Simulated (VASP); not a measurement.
# NaI: hybrid whose share of exact exchange follows its own dielectric constant

NaI, Fm-3m (no. 225), 2 atoms in the cell. Dielectric-dependent range-separated hybrid (full exchange at short range), share of exact exchange made self-consistent with the dielectric constant; PAW potentials I, Na_pv (PBE set).

Valence electrons counted for the screening: 8; Cycles of the dielectric constant: 3.

## Input

INCAR.step1:
```
ALGO = Normal ; EDIFF = 1E-8
ENCUT = 450 ; GGA = PE
GGA_COMPAT = F ; ISIF = 2
ISMEAR = 0 ; KPAR = 4
LASPH = T ; LCALCEPS = T
LCHARG = F ; LREAL = F
LWAVE = T ; NELM = 150
PREC = Accurate ; SIGMA = 0.02
```

INCAR.step2, as INCAR.step1 but for:
```
- EDIFF = 1E-8
+ AEXX = 0.3001
+ BEXX = 1.0
+ EDIFF = 1E-7
+ HFRCUT = -1
+ HFSCREEN = 1.218
+ ISTART = 1
+ LHFCALC = T
+ LMODELHF = T
+ NKRED = 2
+ PRECFOCK = Fast
```

INCAR.step3, as INCAR.step2 but for:
```
- AEXX = 0.3001
- HFSCREEN = 1.218
+ AEXX = 0.3266
+ HFSCREEN = 1.242
```

INCAR.step4, as INCAR.step3 but for:
```
- AEXX = 0.3266
+ AEXX = 0.3275
```

INCAR.step5, as INCAR.step4 but for:
```
- EDIFF = 1E-7
- LCALCEPS = T
- LWAVE = T
- NKRED = 2
+ EDIFF = 1E-6
+ LWAVE = F
```

KPOINTS:
```
k-points
0
Gamma
  4 4 4
```

KPOINTS_OPT:
```
path GXWKGLUWLK,UX
5
line-mode
reciprocal
 0.0000000000  0.0000000000  0.0000000000  G
 0.5000000000  0.0000000000  0.5000000000  X

 0.5000000000  0.0000000000  0.5000000000  X
 0.5000000000  0.2500000000  0.7500000000  W

 0.5000000000  0.2500000000  0.7500000000  W
 0.3750000000  0.3750000000  0.7500000000  K

 0.3750000000  0.3750000000  0.7500000000  K
 0.0000000000  0.0000000000  0.0000000000  G

 0.0000000000  0.0000000000  0.0000000000  G
 0.5000000000  0.5000000000  0.5000000000  L

 0.5000000000  0.5000000000  0.5000000000  L
 0.6250000000  0.2500000000  0.6250000000  U

 0.6250000000  0.2500000000  0.6250000000  U
 0.5000000000  0.2500000000  0.7500000000  W

 0.5000000000  0.2500000000  0.7500000000  W
 0.5000000000  0.5000000000  0.5000000000  L

 0.5000000000  0.5000000000  0.5000000000  L
 0.3750000000  0.3750000000  0.7500000000  K

 0.6250000000  0.2500000000  0.6250000000  U
 0.5000000000  0.0000000000  0.5000000000  X
```

POSCAR:
```
NaI
1.0
    0.0000000000      3.2364000000      3.2364000000
    3.2364000000      0.0000000000      3.2364000000
    3.2364000000      3.2364000000      0.0000000000
I Na
1 1
Direct
    0.5000000000      0.5000000000      0.5000000000
    0.0000000000      0.0000000000      0.0000000000
```

Commands (each step's output is kept before the next begins):
```
cat potpaw_PBE.64/I/POTCAR potpaw_PBE.64/Na_pv/POTCAR > POTCAR
cp INCAR.step1 INCAR
mpirun -np 4 vasp_std > vasp.out
cp INCAR.step2 INCAR
mpirun -np 4 vasp_std > vasp.out
cp INCAR.step3 INCAR
mpirun -np 4 vasp_std > vasp.out
cp INCAR.step4 INCAR
mpirun -np 4 vasp_std > vasp.out
cp INCAR.step5 INCAR
mpirun -np 4 vasp_std > vasp.out
```

## Result

- Gap, path and mesh (eV): 6.08
- Direct gap, path and mesh (eV): 6.08
- Share of exact exchange (from 1/ε∞): 0.328
- Screening parameter (1/Å): 1.24

Cycles:

| Step | Dielectric constant | Exact exchange at long range | Gap on the mesh (eV) |
|---|---|---|---|
| 0 | 3.33 | - | 3.64 |
| 1 | 3.06 | 0.300 | 6.20 |
| 2 | 3.05 | 0.327 | 6.39 |
| 3 | 3.05 | 0.328 | 6.39 |

Limits: Unscreened exchange converges slowly with the k mesh, and this mesh is modest; the dielectric constant comes from finite fields on this mesh and isn't converged with it; the cycles sample the exchange on half the mesh in each direction and the last run on all of it, so only the last gap is the result.

VASP 6.6.1 took 342 s on 4 cores (Intel Xeon 6975P-C (Granite Rapids)), a shared host.
